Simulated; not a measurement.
# TePt (Pm-3m): notebook

One crystal, TePt, is run at these levels: B3LYP, HSE06; tasks: relaxation of cell and atoms.

All numbers are computed with an electronic-structure code; they aren't measurements. Logs are shortened: lines on timing, memory, paths and dates and some standing lists are left out, and cuts for length are marked.

### 1 Starting point

The structure is cubic, space group Pm-3m (No. 221). Conventional cell: a = 3.559 Å, b = 3.559 Å, c = 3.559 Å, α = 90.00°, β = 90.00°, γ = 90.00°. Pt (site symmetry m-3m) has 8 Te at 3.08 Å as nearest neighbours. Te (site symmetry m-3m) is surrounded by 8 Pt at 3.08 Å.

Measurements of this composition are mostly on another form, of space group No. 166.

### 2 Relaxation of cell and atoms, B3LYP

Input file input:

```
crystal:
  lattice:
    - [3.55919028, 0.0, 0.0]
    - [0.0, 3.55919028, 0.0]
    - [0.0, 0.0, 3.55919028]
  atoms:
    - { symbol: Pt, position: [0.0, 0.0, 0.0] }
    - { symbol: Te, position: [0.5, 0.5, 0.5] }
hamiltonian:
  xc: b3lyp
  pseudopotentials: { kind: paw }
kpoints:
  mp_grid: { grid: [4, 4, 4] }
scf:
  occupations: { method: fermi_dirac, width: 0.05 }
output:
  forces: true
  stress: true
  eigenvalues: true
  write_density: true
  write_potential: true
  elf: true
  volumetric_format: npy
relax:
  f_tol: 0.01
  max_steps: 40
  cell: { stress_tol: 0.05 }
```

Potentials or basis: built-in PAW.

Output:

```text
GPUs: using 1 of 1 available (devices: 1).
Engine: dft, x86_64-unknown-linux-gnu
Pseudopotentials: kind: paw
Pseudopotential: Pt, paw, valence charge 18, recommended cutoff 420 eV (normal), Pt.paw
Pseudopotential: Te, paw, valence charge 16, recommended cutoff 420 eV (normal), Te.paw
Functional definition: B3LYP
  parameter a0 = 0.2
  parameter ax = 0.72
  parameter ac = 0.81
  exchange = (1 - a0 - ax)*slater_x + ax*b88_x + a0*exact_x
  correlation = (1 - ac)*vwn_rpa_c + ac*lyp_c
device memory: the entry about to start is reckoned to put 0.5 GiB on a device that reports 54.4 GiB free (of which the cap on the GPU budget leaves the run 18.0 GiB)
GPU FFT provider: cuFFT
GPU libraries: cuBLAS 13.8.2, cuFFT 12.4.0, cuSOLVER 12.3.4
Crystal: 2 atoms, lattice volume = 45.087 Å³
Basis set: ecut = 420 eV, 895 PW (Γ), exchange–correlation on 48×48×48 points (8 copies of the dense FFT grid, shifted against one another)
Bands: 21, of which v1, the nominal top of the filled ones, is band 17 counted from 1 (16 counted from 0)
Symmetry: 48 space group operations
Space group: Pm-3m (ITA 221), of the structure as read, at distance tolerance 3.6e-5 Å
k-points: 10 of 64
Non-local potential: Pt, projectors of the file, l = 0: 3, l = 1: 2, l = 2: 2, l = 3: 1
Non-local potential: Te, projectors of the file, l = 0: 2, l = 1: 2, l = 2: 2, l = 3: 2
PAW form: soft (Blöchl's): semilocal exchange-correlation on the pseudo side does not see the compensation charge
PAW frozen core: Pt, regenerated for the run's functional, and the local potential with it (the file was generated under x = pbe(κ = 0.804, μ = 0.2195149727645171), c = pbe(β = 0.06672455060314922))
PAW frozen core: Te, regenerated for the run's functional, and the local potential with it (the file was generated under x = pbe(κ = 0.804, μ = 0.2195149727645171), c = pbe(β = 0.06672455060314922))
PAW one-centre angular grid: Pt, 590 points (default); XC on 64 Gauss nodes
PAW one-centre angular grid: Te, 590 points (default); XC on 64 Gauss nodes
Initial density: superposition of atomic densities (neutral atoms: chi_scale 0, normalization atom), corrected by the library's trained network
Initial wavefunctions: pseudopotential atomic-orbital guess
GPU buffer pool allocated for 13824 grid points (all kernels)
GPU transforms: local potential and band sums: pruned to the plane-wave sphere, on 24×24×24
Functional: x = 0.1 slater + 0.9 b88, c = 0.19 vwn_rpa + 0.81 lyp, warm-up for x = 0.08 slater + 0.72 b88 + 0.2 exact, c = 0.19 vwn_rpa + 0.81 lyp
SCF iter   1: F=—  HF=-19528.228479 eV  |F-HF|=—  |Δ(HF+E_count)|=         —  Δρ=7.37e-3  dr2=2.83e-2  ethr=1.77e-3  ⟨swp⟩=8.3  Hψ=846  notcnv=0
preconditioner: auto → none  [insulator: Δε(μ)=0.169 eV  Ē_g=8.168 eV  σ=0.050 eV  W_gap=0.69  n_scr=18 (ndim 8)  ℏωp=22.1 eV  f_vac=0.000  D(μ)=1.86/eV (n_scr^D=18)]
SCF iter   2: F=—  HF=-19528.222601 eV  |F-HF|=—  |Δ(HF+E_count)|=   5.88e-3  Δρ=3.15e-3  dr2=4.00e-3  ethr=8.32e-5  ⟨swp⟩=3.2  Hψ=457  notcnv=0  defer=1
iter 3 solved again at ethr=3.35e-7 eV; its pass at ethr=1.18e-5 eV (dr2=1.14e-4 eV) is discarded
SCF iter   3: F=—  HF=-19528.222112 eV  |F-HF|=—  |Δ(HF+E_count)|=   4.89e-4  Δρ=4.57e-4  dr2=1.07e-4  ethr=3.35e-7  ⟨swp⟩=3.2  Hψ=868  notcnv=0
SCF iter   4: F=—  HF=-19528.222114 eV  |F-HF|=—  |Δ(HF+E_count)|=   2.24e-6  Δρ=1.13e-4  dr2=2.78e-6  ethr=3.14e-7  ⟨swp⟩=3.0  Hψ=458  notcnv=0
SCF iter   5: F=—  HF=-19528.222116 eV  |F-HF|=—  |Δ(HF+E_count)|=   2.02e-6  Δρ=1.82e-5  dr2=6.73e-8  ethr=8.18e-9  ⟨swp⟩=3.0  Hψ=481  notcnv=0
SCF iter   6: F=—  HF=-19528.222117 eV  |F-HF|=—  |Δ(HF+E_count)|=   4.40e-8  Δρ=3.39e-6  dr2=5.17e-9  ethr=1.98e-10  ⟨swp⟩=3.3  Hψ=512  notcnv=0
SCF iter   7: F=—  HF=-19528.222117 eV  |F-HF|=—  |Δ(HF+E_count)|=   1.05e-9  Δρ=2.16e-7  dr2=3.51e-11  ethr=1.52e-11  ⟨swp⟩=3.0  Hψ=434  notcnv=0
SCF iter   8: F=-19528.222117 eV  HF=-19528.222117 eV  |F-HF|=3.64e-12  |Δ(HF+E_count)|=  1.09e-11  Δρ=4.96e-8  dr2=6.45e-13  ethr=1.00e-12  ⟨swp⟩=2.7  Hψ=388  notcnv=0
SCF 1 converged in 8 iterations: F = -19528.222117 eV  dr2 = 6.45e-13
device memory: the entry about to start is reckoned to put 1.1 GiB on a device that reports 54.4 GiB free (of which the cap on the GPU budget leaves the run 18.0 GiB)
GPU FFT provider: cuFFT
GPU libraries: cuBLAS 13.8.2, cuFFT 12.4.0, cuSOLVER 12.3.4
Initial density: handed on by an earlier stage of this run
Initial wavefunctions: those handed on with the density
GPU buffer pool allocated for 13824 grid points (all kernels)
GPU transforms: local potential and band sums: pruned to the plane-wave sphere, on 24×24×24
Functional: x = 0.08 slater + 0.72 b88 + 0.2 exact, c = 0.19 vwn_rpa + 0.81 lyp
[... 247 lines left out ...]
preconditioner: auto → none  [insulator: Δε(μ)=0.455 eV  Ē_g=10.133 eV  σ=0.050 eV  W_gap=0.67  n_scr=18 (ndim 8)  ℏωp=22.8 eV  f_vac=0.000  D(μ)=0.42/eV (n_scr^D=0)]
iter 2 solved again at ethr=1.00e-12 eV; its pass at ethr=3.17e-12 eV (dr2=8.11e-11 eV) is discarded
SCF iter   2: F=—  HF=-19531.050235 eV  |F-HF|=—  |Δ(HF+E_count)|=  9.60e-10  Δρ=8.35e-7  dr2=1.26e-10  ethr=1.00e-12  ⟨swp⟩=2.0  Hψ=833  notcnv=0
SCF iter   3: F=—  HF=-19531.050235 eV  |F-HF|=—  |Δ(HF+E_count)|=  1.46e-11  Δρ=1.28e-7  dr2=5.47e-11  ethr=1.00e-12  ⟨swp⟩=2.0  Hψ=380  notcnv=0
SCF iter   4: F=—  HF=-19531.050235 eV  |F-HF|=—  |Δ(HF+E_count)|=  7.28e-12  Δρ=1.70e-8  dr2=4.62e-11  ethr=1.00e-12  ⟨swp⟩=2.0  Hψ=380  notcnv=0
SCF iter   5: F=-19531.050235 eV  HF=-19531.050235 eV  |F-HF|=1.09e-11  |Δ(HF+E_count)|=  5.38e-10  Δρ=1.76e-7  dr2=1.71e-11  ethr=1.00e-12  ⟨swp⟩=4.6  Hψ=460  notcnv=0
SCF 17 converged in 5 iterations: F = -19531.050235 eV  dr2 = 1.71e-11
  Residual-converged pass: ⟨swp⟩=4.1  Hψ=638  notcnv=0  max |occ|·‖R‖ = 9.4e-9 eV (tolerance 1.0e-8 eV)  dr2=1.76e-11  dr2_onsite=3.56e-12  max |Δocc| = 7.1e-16
hybrid outer 2: dexx = +5.940e-10 eV, tail = 1.64e-10 eV, Δε = 3.90e-4 eV (about 2.45e-5 eV left of the loop's levels)
GPU FFT provider: cuFFT
GPU libraries: cuBLAS 13.8.2, cuFFT 12.4.0, cuSOLVER 12.3.4
GPU buffer pool allocated for 13824 grid points (all kernels)
GPU transforms: local potential and band sums: pruned to the plane-wave sphere, on 24×24×24
Exchange kernel: α = 0.2000, full range, Wigner–Seitz truncation, v(0) = 6662.5095 eV·Å³, q-mesh 4×4×4, nearest image of the exchange supercell L = 13.94 Å, pair-density grid 18×18×18, without the augmentation charges, whose exchange is taken in its separable form by FFT convolution over the k-point mesh (sized by the pseudopotential files, 24×24×24 at the most), smooth part of the exact exchange by density-matrix convolution in up to 1.25 GiB of GPU memory as planned if the GPU has room (build and FFT work areas not counted)
Frozen-core exchange: fock
SCF iter   1: F=—  HF=-19531.050235 eV  |F-HF|=—  |Δ(HF+E_count)|=         —  Δρ=1.83e-7  dr2=1.64e-11  ethr=2.41e-12  ⟨swp⟩=10.3  Hψ=666  notcnv=0
SCF iter   2: F=-19531.050235 eV  HF=-19531.050235 eV  |F-HF|=3.64e-12  |Δ(HF+E_count)|=  3.64e-12  Δρ=3.81e-8  dr2=2.97e-13  ethr=1.00e-12  ⟨swp⟩=2.0  Hψ=380  notcnv=0
SCF 18 converged in 2 iterations: F = -19531.050235 eV  dr2 = 2.97e-13
  Residual-converged pass: ⟨swp⟩=4.0  Hψ=615  notcnv=0  max |occ|·‖R‖ = 9.2e-9 eV (tolerance 1.0e-8 eV)  dr2=2.41e-13  dr2_onsite=5.84e-14  max |Δocc| = 3.2e-16
hybrid outer 3: dexx = +4.775e-13 eV, tail = 6.65e-13 eV, Δε = 1.57e-5 eV (about 4.63e-6 eV left of the loop's levels), ΔF = 1.94e-25 eV/Å (tail inf)
relax step   5: F+E_penalty+E_count = -19531.05023480 eV  Δ(F+E_penalty+E_count) = +9.344e-4 eV  max|allowed force component| = 1.723e-26 eV/Å  Δτ_max = 0.0000 Å  P = -0.025 GPa  Ω = 42.351 Å³  stress off target by 2.48e-2 GPa  SCF on the basis re-selected at this cell (its energy is not comparable with the rows above)  (13 SCF iters)
basis re-selected at this cell: Δ(F+E_penalty+E_count) = +9.344e-4 eV, ΔP = +0.003 GPa vs the last step (what re-selecting the basis moved, of the pressure what is left beyond the Pulay correction that the steps carried, after the strain that the cell walked since its last selection, with what the two solves' SCF thresholds leave and, on support functions, any second-order correction that the steps lacked; it is no measure of the basis error at this ecutwfc). This SCF's stress stands 2.48e-2 GPa from its target on what of the cell is left free (relax.cell.stress_tol is 5.00e-2 GPa) and its largest allowed force component is 1.72e-26 eV/Å (relax.f_tol is 1.00e-2 eV/Å): within both
hybrid SCF converged: 3 outer / 13 inner (+0 warm-up), last move |dexx| = 4.77e-13 eV, tail = 6.65e-13 eV
Stability not checked: this state was not tested for a lower state beside it, because the functional holds exact exchange (a hybrid, or Hartree-Fock), whose exchange loop this test does not read (fock_operator; see scf.lower_state_search)
Free energy (F): -19531.050235 eV
Frozen-core exchange: fock
Harris-Foulkes:  -19531.050235 eV  (|F-HF|=3.64e-12)
Internal energy: -19531.047221 eV  (E = F + TS)
E sigma→0 (E₀):  -19531.048728 eV
Entropy (-TS):   -0.003014 eV (-1.507 meV/atom)
Fermi energy:    16.390436 eV
--- Per-component energies (eV) ---
  E_band       = -462.283464
  E_kinetic    = 821.715183
  E_local      = -2683.131377  (includes V_loc(G=0)·N_el)
  E_nonlocal   = -109.690767
  E_hartree    = 1325.708310
  E_xc         = -313.968420
  E_vxc        = -328.442227  (∫ρ·V_xc dr)
  E_exx        = -98.395225  (= α·E_x^exact, valence–valence)
  E_paw        = -14118.436918  (= ΣΔE_a)
  E_vpaw       = -617.360417  (= ΣTr[D̂ρ^β])
  E_aug_tail   = -0.000014  (compensation charges beyond the density's cutoff)
  E_ewald      = -4353.231020
  E_core_change = -1.616973  (= ΣΔE_core)
  E_smearing   = -0.003014  (= −TS)
  E_closure    = -0.000000  (closes the sum)
  Σ components = -19531.050235   (vs F -19531.050235, Δ=-3.64e-12)
--- Forces (eV/Å), atoms counted from 1 ---
  atom   1  Pt     0.00000000    -0.00000000     0.00000000
  atom   2  Te    -0.00000000    -0.00000000    -0.00000000
  max |Σ_I F_I| component: 1.24e-26 eV/Å
--- Stress (GPa, compression-positive) ---
       -0.024834       0.000000       0.000000
        0.000000      -0.024834       0.000000
        0.000000       0.000000      -0.024834
  P = ⅓ Tr σ = -0.0248 GPa (-0.248 kbar)
--- Band table (eV; the first three rows and the last of 10) ---
  k-point 0: bands = ["-85.1576", "-38.3825", "-38.3825", "-38.3825", "-24.1262", "-24.1262", "-24.0997", "-24.0997", "-24.0997", "0.7521", "11.5801", "11.5801", "13.5151", "13.5151", "13.5151", "14.9242", "14.9242", "14.9242", "17.4538", "24.4462", "24.4462"]
  k-point 1: bands = ["-85.1573", "-38.3933", "-38.3827", "-38.3827", "-24.1258", "-24.1142", "-24.1030", "-24.1030", "-24.0994", "1.4280", "9.8929", "11.7364", "12.3119", "12.3119", "13.4078", "13.5266", "17.2898", "17.2898", "19.9991", "23.6596", "26.2220"]
  k-point 2: bands = ["-85.1571", "-38.4044", "-38.3818", "-38.3818", "-24.1253", "-24.1055", "-24.1055", "-24.1025", "-24.0991", "2.4358", "7.5067", "11.7287", "11.7287", "11.9049", "13.5448", "14.1864", "19.2454", "19.2454", "21.8830", "22.7337", "22.9418"]
  k-point 9: bands = ["-85.1568", "-38.4016", "-38.4016", "-38.4016", "-24.1118", "-24.1118", "-24.1118", "-24.0897", "-24.0897", "4.8554", "9.2185", "9.2185", "9.2185", "14.2184", "14.2184", "17.9748", "17.9748", "17.9748", "18.4265", "18.4265", "18.4265"]
--- Relaxed structure (4 steps of the walk, 3 accepted, 1 SCFs on fresh bases) ---
  F+E_penalty+E_count = -19531.05023480 eV   max|allowed force component| = 1.723e-26 eV/Å   (the final SCF, on the basis selected at the relaxed cell)
  cell:  # Å, volume = 42.3509 Å³
    - [3.485679825674524, -1.9259299443872356e-34, -1.2839532962581572e-34]
    - [7.061743129419865e-34, 3.485679825674524, 0.0]
    - [-6.4197664812907865e-34, 0.0, 3.485679825674524]
  atoms:
    - { symbol: Pt, position: [3.229674605979345e-47, -2.563233814269321e-48, 1.0252935257077284e-48] }
    - { symbol: Te, position: [0.49999999999999994, 0.49999999999999994, 0.49999999999999994] }
```

It took 31 s on 1 × NVIDIA H100 80GB HBM3 with 2 threads of AMD EPYC 7R13 (Zen 3), shared host; peak memory 1.8 GiB.

What came out:

* Free energy: -19531.0502 eV
* Relaxed volume: 21.18 Å³/atom
* Relaxed cell: a = 3.486 Å, b = 3.486 Å, c = 3.486 Å, α = 90.00°, β = 90.00°, γ = 90.00°
* Space group after relaxing (to 0.05 Å): Pm-3m (No. 221)
* Energy gained by relaxing: 28.2 meV/atom
* Ionic steps: 4
* Pressure after relaxing: 0.0 GPa
* Band gap on the k mesh: none (metal or under the smearing width)

The path:
```tsv
step	energy change (eV)	largest force (eV/Å)	volume (Å³)
1	0.0000	0.0000	45.09
2	-0.0555	0.0000	42.78
3	-0.0573	0.0000	42.35
4	-0.0564	0.0000	42.35
```

Final structure:
```yaml
crystal:
  lattice:
    - [3.48568, 0.00000, 0.00000]
    - [0.00000, 3.48568, 0.00000]
    - [0.00000, 0.00000, 3.48568]
  atoms:
    - { symbol: Pt, position: [0.00000, 0.00000, 0.00000] }
    - { symbol: Te, position: [0.50000, 0.50000, 0.50000] }
```

Levels at points of the mesh, in eV from the Fermi level:
```
              k point  band 15  band 16  band 17  band 18  band 19  band 20
   (0.00, 0.00, 0.00)    -2.88    -1.47    -1.47    -1.47     1.06     8.06
  (0.00, 0.00, -0.50)    -2.85    -2.20     2.85     2.85     5.49     6.34
 (0.00, -0.50, -0.50)    -3.57    -2.41    -2.28    -0.03     1.18     9.28
(-0.50, -0.50, -0.50)    -2.17     1.58     1.58     1.58     2.04     2.04
```

Caveat: the k mesh is coarse (spacing up to 0.44 Å⁻¹), so the values aren't converged, least of all with exact exchange; the plane-wave basis is chosen anew once the cell has moved, so the energies of steps on either side of that aren't comparable; the PAW data sets come from PBE, with cores solved anew for the run's functional, which leaves a small shift of forces and pressure.

(Continued in part 2 of 2.)
